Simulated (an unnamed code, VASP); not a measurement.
**Two plane-wave programs on CuO**

```
Cu O
1.0
     3.15819    0.00000    0.00000
    -1.57910    2.73508    0.00000
     0.00000    0.00000    4.40175
Cu O
2 2
Direct
  0.00000 0.00000 0.00000
  0.00000 0.00000 0.50000
  0.33333 0.66667 0.25000
  0.66667 0.33333 0.75000
```

Measurements of this composition are mostly on another form, of space group No. 15.

Alike in both runs: task single point; functional PBE; k mesh 10 × 10 × 6; occupations fermi-dirac, width 0.05 eV; no spin polarisation.

|  | VASP | unnamed code |
| --- | --- | --- |
| version | VASP 6.6.1 | unnamed code |
| potentials or method | VASP PAW PBE potentials, release 64 (Cu, O) | unnamed-code PAW |
| plane-wave cutoff (eV) | 520 | 420 |
| valence electrons in the cell | 34 | 50 |

|  | VASP | unnamed code | unnamed code less VASP |
| --- | --- | --- | --- |
| gap on the k mesh at the Fermi level (eV) | none | none | - |
| pressure (GPa) | 10.7 | 10.3 | -0.42 |
| largest component of the traceless stress (GPa) | 33.13 | 32.89 | -0.240 |

A gap of «none» marks a metal or a gap that the smearing closes. The two sets of potentials don't hold the same shells in valence.

Caveats: the run has no spin polarisation; semilocal functionals often make such compounds metallic where correlation or magnetic order opens a gap, which also shifts bond lengths; the pressure holds a Pulay correction of +0.8 GPa for the finite cutoff (unnamed code).

How long it took:

|  | VASP | unnamed code |
| --- | --- | --- |
| wall time | not given | 4.3 s |
| run on | 1 core | 2 threads |
| processor | Intel Xeon 6975P-C (Granite Rapids) | AMD EPYC (Zen 3) |
| launch command | `mpirun -np 1 vasp_std > vasp.out` | `dft run input.yaml --threads 2 --pin off --max-ram 5632MiB --backend cpu --events-out ev --progress --plain --runs-dir out` |

Each run was timed once on a host shared with other jobs, which can slow it. A time includes anything else that the run computed. The unnamed code was a development build.
